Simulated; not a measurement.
## Vibrational response of DySb

Method: DFT PBE, scalar-relativistic, plane waves, PAW, and for the lanthanide a 4f-in-core norm-conserving potential. Settings: 630 eV plane-wave cutoff, Γ-centred 16×16×16 mesh, Fermi-Dirac smearing of 0.15 eV. No spin polarisation. Phonons by linear response, acoustic sum rule imposed.

Relaxed structure:
```
Dy Sb
1.0
     0.00000    3.09383    3.09383
     3.09383    0.00000    3.09383
     3.09383    3.09383    0.00000
Dy Sb
1 1
Cartesian
  0.0000 0.0000 0.0000
  3.0938 3.0938 3.0938
```

The cell has the rock salt type, in a space group that the Crystallography Open Database lists for this formula; it was reached from a generator's guess. In a metal, frequencies depend on the k mesh and the smearing, soft modes most. Spin–orbit coupling is left out, which matters for heavy elements.

**Question.** Is this structure stable against zone-centre distortions?

**Answer.** Yes, at Γ: no optical mode is imaginary. Strains and other wave vectors aren't tested by this run.

**Question.** List the optical modes at Γ (i marks imaginary ones).

**Answer.**
| frequency (cm⁻¹) | degeneracy |
| --- | --- |
| 139 | 3 |

The lanthanide is trivalent by construction, without f bands, f moments or other valences.

The PBE phonon run behind this took 3 min of wall time on one thread of Arm Neoverse V1, with a peak memory of 1.7 GiB. Launch command: `dft run input.yaml --threads 1 --pin off --max-ram 2560MiB --backend cpu --events-out ev --progress --plain --runs-dir out`. The host was shared, so the time is rough. The program was a development build.
